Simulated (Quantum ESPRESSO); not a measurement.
Ni2C, a slab with vacuum:

```
CELL_PARAMETERS angstrom
2.49200 0.00000 0.00000
-1.24600 2.15814 0.00000
0.00000 0.00000 21.05200
ATOMIC_POSITIONS crystal
Ni 0.00000 0.00000 0.30876
Ni 0.33333 0.66667 0.40538
Ni 0.66667 0.33333 0.50200
Ni 0.00000 0.00000 0.59861
C 0.00000 0.00000 0.69124
C 0.33333 0.66667 0.69124
```

The cell was built by a generator and needn't be a form met in nature.

Base run:

* Program: Quantum ESPRESSO 7.5
* Functional: PBE
* Potentials or basis: SSSP 1.3 efficiency PBE
* Cutoff: 748 eV
* Density cutoff: 5987 eV
* k mesh: 10 × 10 × 1
* Occupations: cold, width 0.15 eV
* Spin: collinear spin, ferromagnetic start
* Starting moments: [1.0, 1.0, 1.0, 1.0, 0.0, 0.0] μB

Its results: band gap on the k mesh none (metal or under the smearing width); net moment 2.67 μB per cell; site moments Ni +0.76, +0.77, +0.71, +0.52; C -0.01, +0.03 μB; largest force 1.054 eV/Å.

Task: The run is repeated on the same cell with these changes: functional from PBE to rev-vdW-DF2. What comes out?

Result: Band gap on the k mesh none (metal or under the smearing width); net moment -0.63 μB per cell; site moments Ni +0.65, -0.12, -0.62, -0.51; C +0.01, -0.03 μB; largest force 1.174 eV/Å.

Caveats: the potentials were made for another functional, which shifts forces and pressure (some runs).

Wall times with 6 atoms in the input: PBE single point, 16 min on one thread of Intel Xeon Platinum 8259CL (Skylake/Cascade Lake); rev-vdW-DF2 single point, 39 min on one thread of Intel Xeon Platinum 8375C (Ice Lake). Launch command: `OMP_NUM_THREADS=1 pw.x -in pw.in > pw.out`. Each time covers all that its run computed. The hosts were shared, so the times are rough.
